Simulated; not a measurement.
Least direct gap: r2SCAN against PBE

Results calculated with an electronic-structure code, not measured. Kohn-Sham gap and band edges on the k mesh of a periodic cell at fixed atoms; k points in fractions of the reciprocal cell vectors; the gap counts as zero where a band crosses the Fermi level or it is under half the smearing width; plane waves with PAW datasets, Gamma-centred k mesh.

Settings of every row: dispersion none; spin none; occupations gaussian; smearing width 0.02 eV.

Limits: no spin-orbit coupling, which shifts gaps with heavier elements (HgBr, BAs, TlI, BeTe); cells from prototypes or lists of computed structures, which needn't be the stable phases (all rows).

Limits of some rows: xc potential rough in thin density (TlI).

Each row is one system, at the same atoms, with functional PBE and with r2SCAN. The wave cutoff is 420 eV in the first and 500 eV in the second. The rows are a selection: systems with far-off first values are left out.

| row | formula | space group | atoms in the cell | V (Å³/atom) | k mesh | PBE (eV) | r2SCAN (eV) |
| --- | --- | --- | --- | --- | --- | --- | --- |
| 1 | HgBr | P-3m1 (164) | 4 | 36.69 | 6x6x4 | 1.227 | 1.548 |
| 2 | AgCl | F-43m (216) | 2 | 27.81 | 8x8x8 | 1.295 | 1.692 |
| 3 | BAs | R3m (160) | 8 | 13.89 | 12x12x12 | 2.268 | 2.539 |
| 4 | TlI | F-43m (216) | 2 | 62.76 | 6x6x6 | 2.834 | 3.171 |
| 5 | MgO | F-43m (216) | 2 | 12.27 | 8x8x8 | 3.482 | ? |
| 6 | BeTe | F-43m (216) | 2 | 22.71 | 10x10x10 | 3.642 | 4.044 |
| 7 | KF | F-43m (216) | 2 | 26.37 | 8x8x8 | 5.236 | 5.825 |
| 8 | LiH | F-43m (216) | 2 | 9.86 | 10x10x10 | 5.270 | 5.800 |
| 9 | BeS | F-43m (216) | 2 | 14.49 | 8x8x8 | 5.658 | 6.237 |
| 10 | LiF | F-43m (216) | 2 | 10.39 | 10x10x10 | 7.648 | 8.368 |

Question: what least direct gap should MgO (row 5) have with r2SCAN?

Worked estimate. Take the shift, the second value less the first: 0.321, 0.397, 0.271, 0.337, 0.402, 0.589, 0.530, 0.579, 0.720 eV in the shown rows, 0.4607 eV in the mean. It follows the first value, whose mean is 3.8976 eV: the sums about the means are S_xx = 38.6 and S_xy = 2.442, so the slope is 0.0633, and the standard deviation about this line is 0.061 eV (about the mean alone 0.150). For the withheld row the shift is 0.4607 + 0.0633 × (3.482 − 3.8976) = 0.434 eV, which gives 3.482 + 0.434 = 3.916 eV.

The calculation gave 4.150 eV, a shift of 0.668. The estimate is 0.234 eV too low, about 3.8 standard deviations; taking the first value unchanged would miss by 0.668 eV.

Wall time of the runs with 2 to 8 atoms in the input: PBE single point (10 runs), 9 s to 11 min each; r2SCAN single point (10 runs), 12 s to 19 min each. They ran on one thread of various Arm Neoverse and Intel Xeon processors. Launch command of the longest: `dft run input.yaml --threads 1 --pin off --max-ram 2560MiB --backend cpu --events-out ev --progress --plain --runs-dir out`. This isn't a like-for-like benchmark. The hosts were shared, so the times are rough. The program was a development build.
